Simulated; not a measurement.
The calculation used an electronic-structure code, DFT PBE, scalar-relativistic, plane waves, PAW. The final run on the 6-atom cell used 420 eV, a Γ-centred 12×12×12 mesh, 0.02 eV smearing and no spin polarisation.

Formation energies are uncorrected and refer to the elements' standard structures at the same level (O₂ as a molecule).

Task: Propose a candidate for a tetragonal semiconductor with formula Mg2ZnO3, with a gap near 2.3 eV, a formation energy near −2.22 eV/atom and a density near 4.57 g/cm³, in a cell of 6 atoms. Its symmetry should be I4/mmm (No. 139).

Result: Mg2ZnO3, space group I4/mmm (No. 139). Mg has 6 O at 2.12–2.14 Å; Zn has 6 O at 2.14–2.16 Å; O on a site of symmetry 4mm is surrounded by 5 Mg at 2.13–2.14 Å and 1 Zn at 2.16 Å; around O on a site of symmetry 4/mmm lie 2 Mg at 2.12 Å and 4 Zn at 2.14 Å.

```
Mg Zn O
1.0
    -1.51490    1.51490    6.41278
     1.51490   -1.51490    6.41278
     1.51490    1.51490   -6.41278
Mg Zn O
2 1 3
Direct
  0.66561 0.66561 0.00000
  0.33439 0.33439 0.00000
  0.00000 0.00000 0.00000
  0.16834 0.16834 0.00000
  0.83166 0.83166 0.00000
  0.50000 0.50000 0.00000
```

The volume per atom is 9.81 Å³ and the density is 4.57 g/cm³. The energy over the elements is −2.218 eV/atom and the gap on the 12×12×12 mesh of the 6-atom cell is 2.26 eV.

The structure comes from a generated guess, relaxed at this level; another structure or a mixture of phases may lie lower. The answer needn't be unique; the calculation gave this one.

Kohn–Sham gaps at this level usually fall short of measured ones. A later test with randomly moved atoms came back to the same energy, though modes that don't fit the test's cell weren't probed.

Wall time of the runs with 6 atoms in the input, where recorded: PBE single point, 3.5 s; PBE cell relaxation (2 runs), 18 to 27 s each. They ran on one thread of Intel Xeon 6975P-C (Granite Rapids). Launch command: `dft run input.yaml --threads 1 --pin off --max-ram 2560MiB --backend cpu --events-out ev --progress --plain --runs-dir out`. This isn't a like-for-like benchmark. The hosts were shared, and the program was a development build.
